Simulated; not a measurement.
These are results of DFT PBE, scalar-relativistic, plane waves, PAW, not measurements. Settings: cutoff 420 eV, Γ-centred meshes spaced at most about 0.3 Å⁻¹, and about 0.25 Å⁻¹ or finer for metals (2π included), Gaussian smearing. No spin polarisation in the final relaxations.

Each of these unrelaxed guesses is relaxed in cell and atoms within its symmetry. A guess keeps its type if space group and coordination stay and the shape of the cell changes little (axis ratios within about 15 %, angles within 6°); the volume may change.

1. ScAl2N3

Space group P-3m1 (No. 164). a = 3.361 Å, b = 3.361 Å, c = 8.233 Å, α = 90.00°, β = 90.00°, γ = 120.00°
```csv
atom,site,symmetry,x,y,z
Sc,1b,-3m.,0.0000,0.0000,0.5000
Al,2d,3m.,0.6667,0.3333,0.8333
N,2d,3m.,0.3333,0.6667,0.6667
N,1a,-3m.,0.0000,0.0000,0.0000
```

2. As3O2

Space group Fmmm (No. 69). a = 7.658 Å, b = 8.261 Å, c = 12.507 Å, α = 90.00°, β = 90.00°, γ = 90.00°
```csv
atom,site,symmetry,x,y,z
As,8i,mm2,0.5000,0.0000,0.3529
As,16n,.m.,0.7064,0.0000,0.4269
O,8f,222,0.7500,0.7500,0.2500
O,8h,m2m,0.5000,0.2204,0.0000
```

Task: Which guesses survive the relaxation?

Result: Guess 1 keeps its type.

```csv
guess,kept,start group,end group,V start (Å³/atom),V end,"b/a and c/a, end over start",nearest neighbours start,nearest neighbours end
1,yes,P-3m1,P-3m1,13.4,9.5,"1.00, 1.00","Al 6, N 6, Sc 6","Al 6, N 6, Sc 6"
2,no,Fmmm,Fmmm,19.8,16.6,"1.87, 1.38","As 2, O 8/10","As 2, O 2/4"
```

Neighbours count within 15 % of an atom's shortest distance; end groups are read at 0.02 Å (0.05 Å in metals).

Cells relaxed within their symmetry can be saddle points.

In counts of neighbours, a slash parts the counts of unlike sites.

Time and hardware: of two of the runs behind this (PBE cell relaxation; inputs of 6 to 10 atoms), the shorter took 11 s of wall time and the longer 49 min, on one thread of Arm Neoverse N1 or Intel Xeon 6975P-C (Granite Rapids). Launch command: `dft run input.yaml --threads 1 --pin off --max-ram 2560MiB --backend cpu --events-out ev --progress --plain --runs-dir out`. The hosts were shared with other jobs. The program was a development build.
